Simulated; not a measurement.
Level of theory: DFT PBE, scalar-relativistic, plane waves, PAW. Cutoff 420 eV, Γ-centred meshes of about 0.25 Å⁻¹ or finer for metals and 0.3 Å⁻¹ for insulators (2π included), Gaussian smearing. No spin polarisation.

A search over trial structures of Be3Se4 gave this relaxed cell.

Space group Pmn2_1 (No. 31). a = 7.089 Å, b = 6.764 Å, c = 6.379 Å, α = 90.00°, β = 90.00°, γ = 90.00°
```json
{"atom": "Be", "site": "2a", "symmetry": "m..", "x": "0.0000", "y": "0.1451", "z": "0.5400"}
{"atom": "Be", "site": "4b", "symmetry": "1", "x": "0.7476", "y": "0.3259", "z": "0.9955"}
{"atom": "Se", "site": "2a", "symmetry": "m..", "x": "0.0000", "y": "0.8478", "z": "0.4206"}
{"atom": "Se", "site": "4b", "symmetry": "1", "x": "0.8264", "y": "0.3721", "z": "0.3482"}
{"atom": "Se", "site": "2a", "symmetry": "m..", "x": "0.5000", "y": "0.8076", "z": "0.3721"}
```

**Question.** Is it a true minimum?

**Answer.** As far as tested, yes. The phonons at Γ show no imaginary mode. After random moves of the atoms it relaxes back. Other q points weren't tested. The optical modes at Γ run from 70 to 615 cm⁻¹ without the long-range field that lifts LO modes in polar insulators. Be on a site of symmetry m has 2 Se at 2.14–2.15 Å and 2 Se at 2.32 Å; around Be on a site of symmetry 1 lie 2 Se at 2.15–2.17 Å and 2 Se at 2.31–2.34 Å; Se on a site of symmetry m is surrounded by 3 Be at 2.15–2.17 Å; Se on a site of symmetry 1 is surrounded by 3 Be at 2.31–2.34 Å and 1 Se at 2.46 Å; 1 more site not described.

Wall times, where recorded: PBE cell relaxation (14 atoms), 96 s on one thread; PBE phonon run, 9.1 min on 3 threads. They ran on Intel Xeon 6975P-C (Granite Rapids). Launch command of the longer: `dft run input.yaml --threads 3 --pin off --max-ram 7680MiB --backend cpu --events-out ev --progress --plain --runs-dir out`. Each time covers all that its run computed. The hosts were shared, and the program was a development build.
